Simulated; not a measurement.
The cell is InBAs₂, ordered on the zincblende lattice (P-4m2) with 8 atoms a cell; cell and atoms were relaxed with r2SCAN. The symmetry is P-4m2 (No. 115, tetragonal); conventional cell a = 3.768 Å, c = 11.444 Å, 20.31 Å³ an atom. B is surrounded by 4 As at 2.19–2.20 Å; As is surrounded by 4 B at 2.20 Å; As is surrounded by 2 B at 2.19 Å and 2 In at 2.58 Å; In is surrounded by 4 As at 2.55–2.58 Å; As is surrounded by 4 In at 2.55 Å.

```cif
data_structure
_symmetry_space_group_name_H-M 'P-4m2'
_symmetry_Int_Tables_number 115
_cell_length_a 3.7685
_cell_length_b 3.7685
_cell_length_c 11.4438
_cell_angle_alpha 90.000
_cell_angle_beta 90.000
_cell_angle_gamma 90.000
_cell_volume 162.52
loop_
_atom_site_label
_atom_site_type_symbol
_atom_site_symmetry_multiplicity
_atom_site_Wyckoff_symbol
_atom_site_fract_x
_atom_site_fract_y
_atom_site_fract_z
_atom_site_occupancy
B1 B 2 g 0.50000 0.00000 0.90107 1
As1 As 1 b 0.50000 0.50000 0.00000 1
As2 As 2 e 0.00000 0.00000 0.19588 1
In1 In 2 g 0.50000 0.00000 0.34982 1
As3 As 1 c 0.50000 0.50000 0.50000 1
```

The questions ask for values computed with a plane-wave code on this geometry. Values at 0 K without nuclear motion; no magnetic order is allowed, and the phase may be a hypothetical one.

Question: What gap does PBE give, and where are the band edges?

Answer: PBE gives no gap: the lowest nominally empty band dips 0.14 eV below the top of the last filled one (its bottom at Γ–Z (0.60 of the way from Γ), the top at Γ), so the cell is a metal or semimetal at this level.

Question: What does PBE+SOC give for the gap (8×8×2 mesh)?

Answer: With PBE+SOC the bands overlap by 0.08 eV (counted from 1, band 92 peaks at Γ–X (0.25 of the way from Γ) and band 93 bottoms out at Z): no gap.

Question: Estimate the gap with r2SCAN on 8×8×2.

Answer: The r2SCAN gap is direct at Γ: 0.04 eV. (With 0.02 eV of smearing so small a gap leaves both edges partly filled, and it could close between the points sampled.)

Question: Estimate the gap with HSE06 on 4×4×2.

Answer: With HSE06 the gap is 0.46 eV and direct, at Γ.

Only the levels marked +SOC include spin-orbit coupling.

The meshes of the hybrids are coarse, so their gaps aren't converged to the digits shown.

Gaps under 0.1 eV (r2SCAN) can't be told from a closed one: the bands may be in normal order or already inverted, which a gap's size doesn't show.

Timing: 6 timed runs behind this (inputs of 8 atoms) took 16 s to 1.8 min of wall time each (median 39 s), on 4 threads of Arm Neoverse V2. Of these: r2SCAN single point, 16 s; PBE band structure, 17 s; PBE relaxation, 35 s; r2SCAN relaxation, 44 s; HSE06 single point, 1.8 min. Launch command: `dft run input.yaml --threads 4 --pin off --max-ram 6451MiB --backend cpu --events-out ev --progress --plain --runs-dir out`. This isn't a like-for-like benchmark. The hosts were shared with other jobs. The program was a development build.
